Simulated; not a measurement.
# Formation energy of LaSi2 (ThSi2-type structure)

Method: PBE, scalar-relativistic; no spin polarisation; PAW, 420 eV, Γ-centred 10×10×10 mesh, 0.05 eV Gaussian smearing; PAW files: the program's generated set soft_2.

The compound is reported in the structure type of the start.

It takes space group I4_1/amd (No. 141, tetragonal). The conventional cell has a = 4.331 Å, b = 4.331 Å, c = 13.911 Å, α = 90.00°, β = 90.00°, γ = 90.00°. La (site symmetry -4m2) is surrounded by 12 Si at 3.16 to 3.28 Å. Si (site symmetry 2mm) has 3 Si at 2.36 to 2.44 Å as nearest neighbours. (Neighbours are counted to 15 % beyond the shortest distance.)

The elements were computed in their standard states with the same datasets, cutoff and functional. Total energies depend on the potentials used, so only differences within one code and one set of settings carry meaning.

Energy of the relaxed cell (6 atoms, smearing extrapolated to zero): -15047.417 eV. Elements, in eV/atom: La -6250.096, Si -635.810.

**Question.** What is the formation energy?

**Answer.** [-15047.417 − (2 × -6250.096 + 4 × -635.810)] / 6 = -0.66 eV/atom, or -64 kJ per mole of atoms.

The value is for 0 K, without zero-point energy. A negative value shows stability against the elements alone, not against other compounds or structures.

Scalar-relativistic only: spin–orbit splittings of the heavy atoms' levels are missing.

Cost: the PBE single point behind this (6 atoms in its input) took 42 s of wall time on 4 threads of Intel Xeon Platinum 8488C (Sapphire Rapids), with a peak memory of 1.2 GiB. Launch command: `dft run input.yaml --threads 4 --pin off --max-ram 8192MiB --backend cpu --events-out ev --progress --plain --runs-dir out`. The host was shared, and the program was a development build.
